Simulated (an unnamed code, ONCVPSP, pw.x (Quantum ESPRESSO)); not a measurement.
# Equation-of-state test of one ONCV potential (radium (Ra))

| Item | Value |
| --- | --- |
| Element | radium (Ra) |
| Generator | ONCVPSP 4.0.1.1 (patched build) |
| Type | optimised norm-conserving Vanderbilt (ONCV) |
| Functional | PBEsol |
| Relativity | scalar-relativistic |
| Frozen core | [Xe] 4f14 5d10 |
| Valence charge | 10 |
| Reference configuration | 6s2 6p6 (charge +2) |
| Partial waves | 6s: rc 2.75 bohr, ncon 3, nbas 6, qcut 3.9 1/bohr, 2 projectors, debl 2.7 Ha; 6p: rc 2.20 bohr, ncon 4, nbas 7, qcut 4.5 1/bohr, 2 projectors, debl 2.3 Ha; d scattering state at 0.16 Ha: rc 2.20 bohr, ncon 4, nbas 8, qcut 3.7 1/bohr, local; f scattering state at 0.2 Ha: rc 2.80 bohr, ncon 4, nbas 8, qcut 4 1/bohr, 3 projectors, debl 3.1 Ha |
| Local potential | the d channel |
| Core correction | Teter function, fcfact 3.25, rcfact 1.65 |

In the s channel the program set the typed energies aside and used -1.739, 0.050 Ha. In the d channel the program set the typed energies aside and used 0.050 Ha. In the f channel the program set the typed energies aside and used -0.303, 2.797, 5.897 Ha.

Atomic tests: cutoffs needed: 9.3 Ha and 24 Ha (the cutoffs (Ha) at which the residual kinetic energy of the hardest occupied pseudo-wave falls to 1 and 0.1 mHa per electron) The cutoffs count occupied waves only; projector 3 of the f channel, the hardest unoccupied one, needs 48 Ha at the loose tolerance.; ghost test: no bound ghost flagged; no localised positive-energy state flagged; largest excitation error: -33 meV (all-electron minus pseudo) for 6s2 6p6 7s2, out of 4 test configurations.

Crystal test: bcc Ra in pw.x 7.5, no spin, 9³ k-points, Fermi–Dirac smearing 0.01 Ry, cutoffs 60/240 Ry. The reference is all-electron LAPW (unnamed code) with the same functional, mesh and smearing; V0 and B0 come from Birch–Murnaghan fits to the pressures at five volumes. Errors are pseudo minus all-electron; Δ is the rms difference of the E(V) curves that follow from these fits, minima aligned, over ±6 % about the mean V0. Mesh and smearing are coarse, so the numbers serve the comparison and aren't converged zero-temperature values; the lattice is a test structure that the element need not adopt.

| V (Å³/atom) | P all-electron (GPa) | P pseudo (GPa) |
| --- | --- | --- |
| 64.820 | 0.02 | 0.66 |
| 66.526 | -0.19 | 0.41 |
| 68.232 | -0.37 | 0.18 |
| 69.938 | -0.54 | -0.03 |
| 71.644 | -0.69 | -0.22 |

All-electron: a0 = 5.065 Å (V0 = 64.97 Å³/atom), B0 = 8.3 GPa.

Pseudopotential: mean pressure error (GPa): +0.55; a0 (Å): 5.185; a0 error (%): +2.36; B0 error (%): +1.2; Δ (meV/atom): 8.5. This is a poor potential for the solid.

Question: At the middle volume, how do free energy and pressure move when the wave cutoff is lowered (ecutrho kept at four times it)?

Answer:

```
cutoff (Ry)  shift of F (meV/atom)  shift of P (GPa)
         27                  +41.2             -0.02
         36                  +19.9             +0.01
         48                  +13.6             -0.04
```

The run at the middle volume (35 k-points, 9 iterations) took about 26 s on one core of a shared host (Neoverse-V2, 96 threads, 742 GiB, load 51).
